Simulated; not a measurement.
Input

```yaml
crystal:
  lattice:
    - [-2.2135152916, 2.580681286, 1.3832815193]
    - [2.580681286, -2.2135152916, 1.3832815193]
    - [2.6774473742, 2.6774473742, -0.7108163282]
  atoms:
    - { symbol: Pt, position: [0.0159211942, 0.9840788058, 0.0] }
    - { symbol: Pt, position: [0.7340788058, 0.2659211942, 0.5] }
hamiltonian:
  xc: rpbe
  pseudopotentials:
    kind: paw
    paw:
      Pt: "pseudopotentials/Pt.paw"
basis:
  ecutwfc: 420
  fft_grid_basis: typed
kpoints:
  mp_grid: { grid: [14, 14, 10], shift: [0, 0, 0] }
magnetization:
  spin_polarized: false
scf:
  occupations: { method: fermi_dirac, width: 0.1 }
  lower_state_search: "off"
output:
  stress: true
```

and its output:

```
Warning: 4 symmetry operations that the atoms keep within the bar at which the run's group was sought (crystal.symmetry.tolerance 1.0e-5, or twice it) were not taken beside the 4 unitary ones that the detection took (of a slab, those that keep its plane). If the more symmetric cell is meant, write the vectors of crystal.lattice to more decimals, or, with the positions in fractional coordinates, give it by lengths and angles (which lays the cell in the standard orientation, to which the deck's other Cartesian keys then refer), with the lengths that are meant to be equal typed equal, the angles likewise, and each angle that the symmetry fixes typed at its exact value (of a frozen-density pass: in the run whose state it reads). The detection then takes those 4 too, where the atoms keep them as a group. The lattice (crystal.lattice as typed, or as saved on a frozen-density pass laid at its state's geometry) misses each of them by more than the tolerance, the farthest off changing a squared length by the fraction 7.1e-5. The run does not impose them: its cell is that one, or, where this deck is also told that its lattice was moved onto its group, that cell laid onto the operations that were taken. If the cell is strained on purpose, what lies past the tolerance is rightly left out.
Engine: dft, x86_64-unknown-linux-gnu
Pseudopotentials: kind: paw
Pseudopotential: Pt, paw, valence charge 18, recommended cutoff 420 eV (normal) 
Functional definition: RPBE
  parameter kappa = 0.804
  parameter beta = 0.06672455060314922
  exchange = rpbe_x(kappa = kappa, mu = beta*pi^2/3)
  correlation = pbe_c(beta = beta)
Crystal: 2 atoms, lattice volume = 36.763 Å³
Basis set: ecut = 420 eV, 711 PW (Γ)
Bands: 22, of which v1, the nominal top of the filled ones, is band 18 counted from 1 (17 counted from 0)
Symmetry: 4 space group operations
Space group: C2/c (ITA 15), of the structure as read, at distance tolerance 3.3e-5 Å
k-points: 534 of 1960
Non-local potential: Pt, projectors of the file, l = 0: 3, l = 1: 2, l = 2: 2, l = 3: 1
PAW form: soft (Blöchl's): semilocal exchange-correlation on the pseudo side does not see the compensation charge
PAW frozen core: Pt, regenerated for the run's functional, and the local potential with it (the file was generated under x = pbe(κ = 0.804, μ = 0.2195149727645171), c = pbe(β = 0.06672455060314922))
PAW one-centre angular grid: Pt, 590 points (default); XC on 64 Gauss nodes
Initial density: superposition of atomic densities (neutral atoms: chi_scale 0, normalization atom), corrected by the library's trained network
Initial wavefunctions: pseudopotential atomic-orbital guess
Functional: x = rpbe, c = pbe(β = 0.06672455060314922)
SCF iter   1: F=—  HF=-25073.217318 eV  |F-HF|=—  |Δ(HF+E_count)|=         —  Δρ=8.93e-3  dr2=7.87e-3  ethr=1.77e-3  ⟨swp⟩=4.8  Hψ=43823  notcnv=0
SCF iter   2: F=—  HF=-25073.219303 eV  |F-HF|=—  |Δ(HF+E_count)|=   1.98e-3  Δρ=4.95e-3  dr2=2.57e-3  ethr=2.19e-5  ⟨swp⟩=2.1  Hψ=20329  notcnv=0
SCF iter   3: F=—  HF=-25073.219686 eV  |F-HF|=—  |Δ(HF+E_count)|=   3.83e-4  Δρ=4.70e-4  dr2=4.62e-5  ethr=7.15e-6  ⟨swp⟩=2.6  Hψ=16334  notcnv=0
SCF iter   4: F=—  HF=-25073.219704 eV  |F-HF|=—  |Δ(HF+E_count)|=   1.79e-5  Δρ=1.10e-4  dr2=2.83e-6  ethr=1.28e-7  ⟨swp⟩=2.5  Hψ=17086  notcnv=0
SCF iter   5: F=—  HF=-25073.219705 eV  |F-HF|=—  |Δ(HF+E_count)|=   1.11e-6  Δρ=2.41e-5  dr2=1.38e-7  ethr=7.85e-9  ⟨swp⟩=2.3  Hψ=16361  notcnv=0
SCF iter   6: F=-25073.219705 eV  HF=-25073.219705 eV  |F-HF|=5.12e-9  |Δ(HF+E_count)|=   1.04e-7  Δρ=6.35e-6  dr2=1.40e-8  ethr=2.78e-10  ⟨swp⟩=4.0  Hψ=38839  notcnv=0
SCF 1 converged in 6 iterations: F = -25073.219705 eV  dr2 = 1.40e-8
SCF converged after 6 iterations
Free energy (F): -25073.219705 eV
Harris-Foulkes:  -25073.219705 eV  (|F-HF|=5.12e-9)
Internal energy: -25073.136440 eV  (E = F + TS)
E sigma→0 (E₀):  -25073.178073 eV
Entropy (-TS):   -0.083265 eV (-41.633 meV/atom)
Fermi energy:    18.082165 eV
--- Per-component energies (eV) ---
  E_band       = -427.826772
  E_kinetic    = 1268.959039
  E_local      = -3537.407340  (includes V_loc(G=0)·N_el)
  E_nonlocal   = 398.583188
  E_hartree    = 1309.309340
  E_xc         = -521.108086
  E_vxc        = -601.332749  (∫ρ·V_xc dr)
  E_paw        = -18934.985381  (= ΣΔE_a)
  E_vpaw       = -575.243790  (= ΣTr[D̂ρ^β])
  E_aug_tail   = 0.000410  (compensation charges beyond the density's cutoff)
  E_ewald      = -5056.412968
  E_core_change = -0.074643  (= ΣΔE_core)
  E_smearing   = -0.083265  (= −TS)
  E_closure    = 0.000000  (closes the sum)
  Σ components = -25073.219705   (vs F -25073.219705, Δ=0.00e0)
--- Stress (GPa, compression-positive) ---
      -12.504035      -1.095685       0.092621
       -1.095685     -12.504035       0.092621
        0.092621       0.092621     -12.933510
  P = ⅓ Tr σ = -12.6472 GPa (-126.472 kbar)
```

Launched by

```sh
dft run input.yaml --threads 2 --pin off --max-ram 5120MiB --backend cpu --events-out ev --progress --plain --runs-dir out
```

On 2 threads of AMD EPYC 7R13 Processor (Zen 3) (shared host) this took about 5.7 s of wall time and 11 s of CPU time.
